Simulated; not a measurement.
Level of theory: DFT PBE, scalar-relativistic, plane waves, PAW. All cells share a 420 eV cutoff and Γ-centred k meshes spaced about 0.3 Å⁻¹ or finer (0.25 for metals, 2π included). Collinear spin where magnetic atoms keep a moment.

Relaxed structures of CaTi₂N₂, with energies over the first row. Coordination counts N atoms around Ca and Ti (those within 1.25 times the shortest such distance or 1.15 times the sum of covalent radii; a plus sign parts nearer from farther groups; a slash parts the counts of unlike sites).

```json
{"#": "1", "form": "I4/mmm", "sites": "Ca 2a; Ti 4e; N 4e", "V (Å³/atom)": "13.2", "coordination": "Ca 2, Ti 5", "ΔE (meV/atom)": "0", "moments": "no moments"}
{"#": "2", "form": "P3m1", "sites": "Ca 1b; Ti 1a, 1c; N 1b, 1a", "V (Å³/atom)": "13.3", "coordination": "Ca 3, Ti 3/6", "ΔE (meV/atom)": "25", "moments": "no moments"}
```

A further structure, relaxed alike (ferromagnetic moments up to 0.4 μB):

```xyz
5
Lattice="3.4202 0.0000 0.0000 -1.7101 2.9620 0.0000 0.0000 0.0000 6.5909" Properties=species:S:1:pos:R:3 pbc="T T T"
Ca    0.0000    0.0000    0.0000
Ti    0.0000    1.9747    4.1839
Ti    1.7101    0.9873    2.4070
N     1.7101    0.9873    4.7718
N     0.0000    1.9747    1.8191
```

Q: Where does it fall in the ranking, and at what energy?

A: It is the highest, 248 meV/atom above row 1, with space group P-3m1 (No. 164) and 13.4 Å³/atom. Counting N atoms around Ca and Ti, this cell has Ca 6, Ti 3+1 and row 1 has Ca 2, Ti 5. Around Ca lie 6 N at 2.68 Å and 6 Ti at 3.11 Å; around Ti lie 3 N at 2.06 Å, 1 N at 2.36 Å, 3 Ti at 2.66 Å and 3 Ca at 3.11 Å; N has 3 Ti at 2.06 Å, 1 Ti at 2.36 Å and 3 Ca at 2.68 Å.

For metals, differences of a few meV/atom aren't resolved. The magnetic state reached may not be the lowest. Trial moments fell under 0.15 μB along the way in I4/mmm and P3m1; another start might hold them. With atoms moved at random, row 1 and row 2 came back. The further cell had no clear such test and can be a saddle point. Some candidate types were left out of the draw beforehand, so a known form may be missing.

Wall-clock times, where recorded: PBE cell relaxation (5 runs, 5 atoms), 9 to 43 s each on one thread; PBE phonon run, 3.1 min on 3 threads. They ran on AMD EPYC 9R45 (Zen 5). Launch command of the longest: `dft run input.yaml --threads 3 --pin off --max-ram 7680MiB --backend cpu --events-out ev --progress --plain --runs-dir out`. This isn't a like-for-like benchmark. The hosts were shared, and the program was a development build.
